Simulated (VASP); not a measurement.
# PbSe: an input that fails (molecular dynamics with a thermostat)

PbSe, Fm-3m (no. 225), 24 atoms in the cell.

INCAR:
```
ALGO = Normal ; EDIFF = 1E-5
ENCUT = 210 ; GGA = PS
IBRION = 0 ; ISIF = 2
ISMEAR = 0 ; ISYM = 0
KPAR = 2 ; LANGEVIN_GAMMA = 10
LASPH = True ; LCHARG = False
LREAL = Auto ; LWAVE = False
MDALGO = 3 ; NCORE = 4
NELM = 60 ; NELMIN = 4
NSW = 94 ; POTIM = 3.0
PREC = Normal ; RANDOM_SEED = 971111 0 0
SIGMA = 0.05 ; TEBEG = 1200
TEEND = 1200
```

KPOINTS:
```
k-points
0
Monkhorst-Pack
  2 2 1
```

POSCAR:
```
PbSe
1.0
    0.0000000000      6.1213000000      6.1213000000
    6.1213000000      0.0000000000      6.1213000000
    9.1819500000      9.1819500000      0.0000000000
Pb Se
12 12
Direct
    0.0000000000      0.0000000000      0.0000000000
    0.0000000000      0.0000000000      0.3333333333
    0.0000000000      0.0000000000      0.6666666667
    0.0000000000      0.5000000000      0.0000000000
    0.0000000000      0.5000000000      0.3333333333
    0.0000000000      0.5000000000      0.6666666667
    0.5000000000      0.0000000000      0.0000000000
    0.5000000000      0.0000000000      0.3333333333
    0.5000000000      0.0000000000      0.6666666667
    0.5000000000      0.5000000000      0.0000000000
    0.5000000000      0.5000000000      0.3333333333
    0.5000000000      0.5000000000      0.6666666667
    0.2500000000      0.2500000000      0.1666666667
    0.2500000000      0.2500000000      0.5000000000
    0.2500000000      0.2500000000      0.8333333333
    0.2500000000      0.7500000000      0.1666666667
    0.2500000000      0.7500000000      0.5000000000
    0.2500000000      0.7500000000      0.8333333333
    0.7500000000      0.2500000000      0.1666666667
    0.7500000000      0.2500000000      0.5000000000
    0.7500000000      0.2500000000      0.8333333333
    0.7500000000      0.7500000000      0.1666666667
    0.7500000000      0.7500000000      0.5000000000
    0.7500000000      0.7500000000      0.8333333333
```

Commands:
```
cat potpaw_PBE.64/Pb/POTCAR potpaw_PBE.64/Se/POTCAR > POTCAR
mpirun -np 8 vasp_std > vasp.out
```

VASP stops with:
```
Error reading item LANGEVIN_GAMMA from file INCAR. Error code was IERR= 5 ... . ---->  I REFUSE TO CONTINUE WITH THIS SICK JOB ... BYE!!! <----
```

Cause: wrong count of friction values.

Cost: the VASP run behind this (24 atoms in its input) lasted 5.5 s of wall time on 8 MPI ranks of Intel Xeon 6975P-C (Granite Rapids). The host was shared, so the time is rough.
